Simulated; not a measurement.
Input and command of a plane-wave DFT calculation:

```yaml
crystal:
  lattice:
    - [4.4968674102, 0.0, 0.0]
    - [0.0, 4.4968674102, 0.0]
    - [0.0, 0.0, 4.4968674102]
  atoms:
    - { symbol: Ge, position: [0.0, 0.5, 0.5] }
    - { symbol: Ge, position: [0.5, 0.0, 0.5] }
    - { symbol: Hg, position: [0.5, 0.5, 0.0] }
    - { symbol: Te, position: [0.0, 0.0, 0.0] }
basis:
  ecutwfc: 420
kpoints:
  mp_grid: { grid: [10, 10, 10] }
hamiltonian:
  xc: pbe
scf:
  occupations: { method: gaussian, width: 0.1 }
output:
  forces: true
  stress: true
  eigenvalues: true
relax:
  adjacent_minimum: "off"
  f_tol: 0.01
  max_steps: 80
  cell: { stress_tol: 0.05 }
```

```bash
dft run input.yaml --threads 1 --pin off --max-ram 2560MiB --backend cpu --events-out ev --progress --plain --runs-dir out
```

Processor: Arm Neoverse V1, 1 thread, on a host shared with other jobs.

**Question.** How long does it run, and how much memory does it take?

**Answer.** About 5.7 min on 1 thread of Arm Neoverse V1, with other jobs on the host, peak memory 0.62 GiB. It solves 39 bands at 126 k points (the mesh reduced by symmetry) with about 1897 plane waves (on the last cell), in 76 SCF iterations over 12 ionic steps.
